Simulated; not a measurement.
**SiS2: the band gap up the ladder of functionals**

One table from this session's results is given with a row withheld; the runs are named, their logs left out.

Program: an electronic-structure code. PAW datasets, plane waves. No spin polarisation. The prototype was imposed, so other structures may be more stable.

## The structure to begin with

The cell was relaxed beforehand with r2SCAN+rVV10.

Space group P-3m1 (No. 164), trigonal; a = 3.281 Å, c = 5.893 Å in the conventional setting, 18.31 Å³ an atom. Si has 6 S at 2.31 Å; S has 3 Si at 2.31 Å.

As a file:

```
Si S
1.0
     3.28114    0.00000    0.00000
    -1.64057    2.84155    0.00000
     0.00000    0.00000    5.89254
Si S
1 2
Direct
  0.00000 0.00000 0.00000
  0.33333 0.66667 0.22289
  0.66667 0.33333 0.77711
```

The first run:

Input file input.yaml:

```yaml
crystal:
  lattice:
    - [3.2811377185, 0.0, 0.0]
    - [-1.6405688592, 2.8415486175, 0.0]
    - [0.0, 0.0, 5.8925371097]
  atoms:
    - { symbol: Si, position: [0.0, 0.0, 0.0] }
    - { symbol: S, position: [0.3333333333, 0.6666666667, 0.2228893851] }
    - { symbol: S, position: [0.6666666667, 0.3333333333, 0.7771106149] }
kpoints:
  mp_grid: { grid: [12, 12, 4] }
  band_path:
    path:
      - [[0.0, 0.0, 0.0], [0.5, 2.143603114984e-17, 5.70320898019e-18], [0.3333333333333, 0.3333333333333, 3.802139320126e-18], [0.0, 0.0, 0.0], [8.175655884726e-35, 4.887531182406e-35, 0.5], [0.5, 2.098936297504e-17, 0.5], [0.3333333333333, 0.3333333333333, 0.5], [8.175655884726e-35, 4.887531182406e-35, 0.5]]
      - [[0.5, 2.098936297504e-17, 0.5], [0.5, 2.143603114984e-17, 5.70320898019e-18]]
      - [[0.3333333333333, 0.3333333333333, 0.5], [0.3333333333333, 0.3333333333333, 3.802139320126e-18]]
    npoints: 10
hamiltonian:
  xc: pbe
scf:
  occupations: { method: fermi_dirac, width: 0.02 }
  n_extra_bands: 4
output:
  forces: true
  stress: true
  eigenvalues: true
```

Run with:

```console
$ dft run input.yaml --threads 2 --pin off --max-ram 2211MiB --backend cpu --events-out ev --progress --plain --runs-dir out
```

Steps of the session up to this table: Band structure with PBE; r2SCAN; HSE06 at the same geometry; Single point with PBE0; Single point with LDA; One-shot GW from PBE; G0W0 on PBE; Single point with DDH-PBE0; Hartree-Fock at the same geometry; Single point with r2SCANh.

One of the session's tables, all rows but one given; the rest of the session is left out.

| level | gap (eV) |
| --- | --- |
| PBE | 1.38 |
| r2SCAN | ? |
| HSE06 | 2.23 |
| PBE0 | 2.93 |
| LDA | 1.22 |
| G0W0@PBE (163 empty bands) | 2.37 |
| G0W0@PBE (407 empty bands) | 2.46 |
| DDH-PBE0 | 2.28 |
| Hartree-Fock | 8.35 |
| r2SCANh | 2.28 |

**Question.** Estimate the row for r2SCAN.

As computed: gap (eV): 1.73. In the column «gap (eV)» it lies between PBE (1.38) and HSE06 (2.23).

Meshes: PBE 12×12×4, r2SCAN 12×12×4, HSE06 6×6×4, PBE0 6×6×4, LDA 12×12×4, DDH-PBE0 6×6×4, Hartree-Fock 6×6×4, r2SCANh 6×6×4

What this shows: LDA gives the least gap, 1.22 eV, and Hartree-Fock the largest, 8.35 eV. Against G0W0@PBE, PBE is short by 1.08 eV, at 56 % of it, and r2SCAN 70 %. PBE0 lies 0.70 eV above HSE06, which differs from it by screening the long-range exchange. Hartree-Fock lies above G0W0@PBE by 5.9 eV. G0W0 values are finite-basis, finite-mesh values.

Limits of these values: Warnings in the runs' records: stress exchange threshold loose, stress scf threshold loose.

Cost: 10 timed runs behind this (inputs of 3 atoms) took 1.9 s to 4.1 min of wall time each (median 46 s), on 2 threads of Arm Neoverse V1. For example: LDA single point, 1.9 s; PBE band structure, 2.2 s; r2SCAN single point, 4.5 s; PBE0 single point, 46 s; HSE06 single point, 46 s; r2SCANh single point, 58 s. Each time covers all that its run computed. The hosts were shared, so the times are rough. The program was a development build.
